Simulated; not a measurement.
**BaF2 (Frankdicksonite): a single-point run**

Wanted: a converged single-point run for BaF2 (Frankdicksonite), and a check of what comes out. The structure is shown as the input types it.

Computed with an electronic-structure code (DFT, PBE, PAW with the program's default frozen-core files, fully relativistic files with spin-orbit coupling, unless a step's input says otherwise).

### Step 1. The system as given

It takes space group Fm-3m (No. 225, cubic). The conventional cell has a = 3.305 Å, b = 3.305 Å, c = 3.305 Å, α = 90.00°, β = 90.00°, γ = 90.00°. Around Ba (site symmetry m-3m) lie 8 F at 1.43 Å. Around F (site symmetry -43m) lie 4 Ba at 1.43 Å.

Coordinates:

```cif
data_structure
_symmetry_space_group_name_H-M 'Fm-3m'
_symmetry_Int_Tables_number 225
_cell_length_a 3.3053
_cell_length_b 3.3053
_cell_length_c 3.3053
_cell_angle_alpha 90.000
_cell_angle_beta 90.000
_cell_angle_gamma 90.000
_cell_volume 36.11
loop_
_atom_site_label
_atom_site_type_symbol
_atom_site_symmetry_multiplicity
_atom_site_Wyckoff_symbol
_atom_site_fract_x
_atom_site_fract_y
_atom_site_fract_z
_atom_site_occupancy
Ba1 Ba 4 a 0.00000 0.00000 0.00000 1
F1 F 8 c 0.25000 0.75000 0.75000 1
```

### Step 2. Running it

input.yaml reads:

```yaml
crystal:
  lattice:
    - [0.0, 1.65262676, 1.65262676]
    - [1.65262676, 0.0, 1.65262676]
    - [1.65262676, 1.65262676, 0.0]
  atoms:
    - { symbol: Ba, position: [0.0, 0.0, 0.0] }
    - { symbol: F, position: [0.25, 0.25, 0.25] }
    - { symbol: F, position: [0.75, 0.75, 0.75] }
kpoints:
  mp_grid: { grid: [7, 7, 7] }
  band_path:
    path:
      - [0.0, 0.0, 0.0]
      - [0.5, 0.0, 0.5]
      - [0.625, 0.25, 0.625]
      - [0.375, 0.375, 0.75]
      - [0.0, 0.0, 0.0]
      - [0.5, 0.5, 0.5]
      - [0.5, 0.25, 0.75]
      - [0.5, 0.0, 0.5]
    npoints: 8
scf:
  occupations: { method: fermi_dirac, width: 0.02 }
  max_iter: 50
hamiltonian:
  xc: pbe
  pseudopotentials: { kind: paw_fr }
output:
  forces: true
  stress: true
  eigenvalues: true
magnetization:
  noncollinear: true
  spin_orbit: true
```

The run is started by

```
dft run input.yaml --threads 1 --pin off --max-ram 3072MiB --backend cpu --events-out ev --progress --plain --runs-dir out
```

Q: Will this input give a usable result? If not, why, and what should change?

The run converged and reported no error. It gives a pressure of 4836 GPa, which is large; a structure far from rest gives such values too, whatever the setting.

A unit slip has squeezed all distances to about half. The shortest distance in the input is 1.43 Å, between atoms 1 (Ba) and 2 (F).

What to do: give the lengths in the unit that the input reads.

Cost: of two timed runs behind this (inputs of 3 atoms), the shorter took 6.7 s of wall time and the longer 19 s, on one thread of Intel Xeon Platinum 8259CL (Skylake/Cascade Lake). The hosts were shared, and the program was a development build.
